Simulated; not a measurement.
A plane-wave run on CaMnC2O6

The input, for the program (plane waves, PAW):

```yaml
crystal:
  lattice:
    - [2.41967272, 4.19099365, 0.0]
    - [-2.41967272, 4.19099365, 0.0]
    - [0.0, -2.79399644, 5.4001671]
  atoms:
    - { symbol: Ca, position: [0.0, 0.0, 0.0] }
    - { symbol: Mn, position: [0.5, 0.5, 0.5] }
    - { symbol: C, position: [0.2435, 0.2435, 0.7305] }
    - { symbol: C, position: [0.7565, 0.7565, 0.2695] }
    - { symbol: O, position: [0.4814, 0.9719, 0.732] }
    - { symbol: O, position: [0.2787, 0.4814, 0.732] }
    - { symbol: O, position: [0.9719, 0.2787, 0.732] }
    - { symbol: O, position: [0.5186, 0.0281, 0.268] }
    - { symbol: O, position: [0.7213, 0.5186, 0.268] }
    - { symbol: O, position: [0.0281, 0.7213, 0.268] }
  symmetry: { tolerance: 0.0003 }
kpoints:
  mp_grid: { grid: [6, 6, 6], shift: [0, 0, 0] }
  band_path:
    path:
      - [0.0, 0.0, 0.0]
      - [0.0, 0.0, -0.5]
      - [0.2887178, -0.2887178, -0.5]
      - [0.4225644, -0.2887178, -0.2112822]
      - [0.0, -0.5, 0.0]
      - [0.0, 0.0, 0.0]
      - [0.3556411, -0.3556411, 0.0]
      - [0.3556411, -0.2887178, -0.3556411]
      - [0.5, 0.0, -0.5]
      - [0.0, 0.0, 0.0]
    npoints: 6
magnetization:
  spin_polarized: false
scf:
  occupations: { method: gaussian, width: 0.1158 }
  lower_state_search: "off"
  max_iter: 200
hamiltonian:
  pseudopotentials: { kind: paw }
  xc: r2scan
basis:
  ecutwfc: 500
  fft_grid_basis: typed
output:
  forces: true
  stress: true
  eigenvalues: true
  bader: true
  populations: true
  elf: true
  write_potential: true
  volumetric_format: npy
  dos:
    e_range: [-12, 8]
    de: 0.05
    projected: { site_lists: { C: [C], Ca: [Ca], Mn: [Mn], O: [O] } }
checkpoint:
  read: saved_state
```

The saved state is an earlier solution for the same cell, perhaps on another mesh. 

Parts of the output:

```
SCF iter   1: F=-9641.8510 eV  Δρ=3.00e-3  dr2=7.86e-4  dr2_τ=4.09e-3
SCF iter   2: F=-9641.8501 eV  Δρ=3.23e-3  dr2=2.86e-3  dr2_τ=1.20e-4  recentre
SCF iter   3: F=-9641.8514 eV  Δρ=1.75e-3  dr2=4.66e-4  dr2_τ=4.44e-4
SCF iter   4: F=-9641.8516 eV  Δρ=1.91e-4  dr2=1.38e-5  dr2_τ=2.96e-6
SCF iter   5: F=-9641.8516 eV  Δρ=1.78e-4  dr2=1.24e-5  dr2_τ=5.97e-7
SCF iter   6: F=-9641.8516 eV  Δρ=7.63e-5  dr2=3.92e-6  dr2_τ=1.05e-7
SCF iter   7: F=-9641.8516 eV  Δρ=3.33e-5  dr2=6.65e-7  dr2_τ=2.92e-8
SCF iter   8: F=-9641.8516 eV  Δρ=3.28e-5  dr2=3.60e-7  dr2_τ=1.68e-8
SCF iter   9: F=-9641.8516 eV  Δρ=2.44e-5  dr2=1.66e-7  dr2_τ=9.08e-9
SCF iter  10: F=-9641.8516 eV  Δρ=6.91e-6  dr2=1.72e-8  dr2_τ=6.29e-10
Free energy (F): -9641.8516 eV
Harris-Foulkes:  -9641.8516 eV  (|F-HF|=1.02e-8)
Internal energy: -9641.7435 eV  (E = F + TS)
E sigma→0 (E₀):  -9641.7975 eV
Entropy (-TS):   -0.1081 eV (-10.812 meV/atom)
Fermi energy:    8.0737 eV
--- Forces (eV/Å), atoms counted from 1 ---
  atom   1  Ca     0.0000     0.0000     0.0000
  atom   2  Mn     0.0000     0.0000     0.0000
  atom   3  C      0.0000     0.0000    -0.5439
  atom   4  C      0.0000     0.0000     0.5439
  atom   5  O      3.9374    -0.5462    -0.1806
  atom   6  O     -1.4957     3.6830    -0.1806
  atom   7  O     -2.4417    -3.1368    -0.1806
  atom   8  O     -3.9374     0.5462     0.1806
  atom   9  O      1.4957    -3.6830     0.1806
  atom  10  O      2.4417     3.1368     0.1806
--- Stress (GPa, compression-positive) ---
       12.2354      -0.0001       0.0000
        0.0001      12.2354       0.0000
        0.0000       0.0000      -8.1470
  P = ⅓ Tr σ = 5.4413 GPa (54.413 kbar)
--- Löwdin populations: 10 sites ---
  site symbol       q [e]
     0     Ca      8.2670
     1     Mn     13.9539
     2      C      3.2305
     3      C      3.2305
     4      O      6.6122
     5      O      6.6122
     6      O      6.6122
     7      O      6.6122
     8      O      6.6122
     9      O      6.6122
  spilling = 0.0093 (of n_electrons = 69.0000)
--- Bader charges: 10 sites ---
  site symbol  charge [e]  shift [e]
     0     Ca      1.6847     0.0004
     1     Mn      1.4312     0.0012
     2      C      2.5297     0.0095
     3      C      2.5296     0.0095
     4      O     -1.3625     0.0031
     5      O     -1.3626     0.0030
     6      O     -1.3626     0.0030
     7      O     -1.3625     0.0031
     8      O     -1.3626     0.0030
     9      O     -1.3625     0.0030
```

Origin: a known structure type with other elements, at an estimated volume, so it need not be a known compound. Caveats: no spin polarisation, so a magnetic state may lie lower; atoms or cell far from equilibrium.

Time and hardware: the run behind this (10 atoms in its input) needed 2.1 min (wall time) on one thread (processor not recorded). The program was a development build.
